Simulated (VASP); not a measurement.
# KBr: self-consistent run

KBr, molecule in box, 2 atoms in the cell. PBE; PAW potentials K_sv, Br (PBE set).

The cell is changed on purpose: last atom moved by 0.08 Å along z.

What the run is for: forces.

## Input

INCAR:
```
ALGO     = Normal         # electronic algorithm
EDIFF    = 1E-8           # SCF threshold, eV
EFERMI   = MIDGAP       
ENCUT    = 590            # plane-wave cutoff, eV
GGA      = PE             # functional
GGA_COMPAT= False        
ISIF     = 0              # what is computed and relaxed
ISMEAR   = 0              # smearing method
LASPH    = True           # aspherical terms in the spheres
LCHARG   = False          # write CHGCAR
LREAL    = False          # projectors in reciprocal space
LWAVE    = False          # write WAVECAR
NBANDS   = 28             # bands
NELM     = 120            # most SCF steps
NELMDL   = -8           
PREC     = Accurate       # precision mode
SIGMA    = 0.03           # smearing width, eV
```

KPOINTS:
```
k-points
0
Gamma
  1 1 1
```

POSCAR:
```
KBr
1.0
   12.0000000000      0.0000000000      0.0000000000
    0.0000000000     10.0000000000      0.0000000000
    0.0000000000      0.0000000000     11.0000000000
K Br
1 1
Direct
    0.6021041700      0.4591400000      0.5586681800
    0.4000625000      0.5450600000      0.4547863700
```

Commands:
```
cat potpaw_PBE.64/K_sv/POTCAR potpaw_PBE.64/Br/POTCAR > POTCAR
mpirun -np 1 vasp_gam > vasp.out
```

## Result

- Gap on the mesh (eV): 3.011
- Fermi level (eV): -3.051

Levels at the zone centre (eV from the valence top there):

| 1 | 2 | 3 |
|---|---|---|
| -0.003 | 0.000 | 3.011 |

The largest force is 0.113 eV/A.

VASP 6.6.1 took 167 s on 1 core (Intel Xeon Platinum 8488C (Sapphire Rapids)), a shared host.
